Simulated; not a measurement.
**MoSe2: the cell at several levels of theory**

Aim: relax MoSe2 built on the 3R-MoS2 prototype with PBE-D3(BJ), r2SCAN+rVV10 and PBE-D4 and see how far the functionals disagree on the cell. This is a trial cell built on a prototype, not taken from a measured structure, and it needn't be the compound's ground state.

Code: an electronic-structure code. PAW datasets, plane waves, zero pressure. Note: simulated data, non-magnetic, for a generated structure that need not be the stable one.

## Step 1: The system as given

This is the cell as the run starts from it, not yet at rest; its lengths are not the crystal's.

The symmetry is R3m (No. 160, trigonal); conventional cell a = 3.676 Å, c = 19.677 Å, 25.58 Å³ an atom. Mo has 6 Se at 2.78 Å; Se has 3 Mo at 2.78 Å.

Coordinates:

```cif
data_structure
_symmetry_space_group_name_H-M 'R3m:H'
_symmetry_Int_Tables_number 160
_cell_length_a 3.6757
_cell_length_b 3.6757
_cell_length_c 19.6766
_cell_angle_alpha 90.000
_cell_angle_beta 90.000
_cell_angle_gamma 120.000
_cell_volume 230.23
loop_
_atom_site_label
_atom_site_type_symbol
_atom_site_symmetry_multiplicity
_atom_site_Wyckoff_symbol
_atom_site_fract_x
_atom_site_fract_y
_atom_site_fract_z
_atom_site_occupancy
Mo1 Mo 3 a 0.00000 0.00000 0.00000 1
Se1 Se 3 a 0.33333 0.66667 0.09120 1
Se2 Se 3 a 0.00000 0.00000 0.24214 1
```

## Step 2: Relaxation with PBE-D3(BJ)

The input, input.yaml:

```yaml
crystal:
  lattice:
    - [1.837844305, 1.0610799042, 6.55886132]
    - [-1.837844305, 1.0610799042, 6.55886132]
    - [0.0, -2.1221598084, 6.55886132]
  atoms:
    - { symbol: Mo, position: [0.0, 0.0, 0.0] }
    - { symbol: Se, position: [0.4245295828, 0.4245295828, 0.4245295828] }
    - { symbol: Se, position: [0.2421370838, 0.2421370838, 0.2421370838] }
kpoints:
  mp_grid: { grid: [8, 8, 8] }
hamiltonian:
  xc: pbe
  dispersion: d3bj
scf:
  occupations: { method: fermi_dirac, width: 0.02 }
relax:
  f_tol: 0.005
  cell: {}
```

Run with:

```bash
dft run input.yaml --threads 2 --pin off --max-ram 2211MiB --backend cpu --events-out ev --progress --plain --runs-dir out
```

After this run come: Relaxation with r2SCAN+rVV10; Relaxing with PBE-D4.

Before running it: what results should come out? Wanted: for each run, a; c; volume; space group; SCF geometries.

**Answer**, as computed:

| level | a (Å) | c (Å) | volume (Å³/atom) | space group | SCF geometries |
| --- | --- | --- | --- | --- | --- |
| PBE-D3(BJ) | 3.283 | 18.995 | 19.695 | R3m | 7 |
| r2SCAN+rVV10 | 3.308 | 19.599 | 20.642 | R3m | 7 |
| PBE-D4 | 3.286 | 19.109 | 19.853 | R3m | 6 |

In words: From the start to the first minimum the volume moved by -23.0 %. The volume runs from PBE-D3(BJ) (least) to r2SCAN+rVV10 (most), a spread of 4.8 %, or 1.6 % in length if all axes shared it alike.

Wall times with 3 atoms in the input: PBE-D4 relaxation, 26 s; PBE-D3(BJ) relaxation, 33 s; r2SCAN+rVV10 relaxation, 93 s. They ran on 2 threads of Intel Xeon Platinum 8375C (Ice Lake). The times give a sense of scale, and aren't a controlled comparison. The hosts were shared with other jobs. The program was a development build.
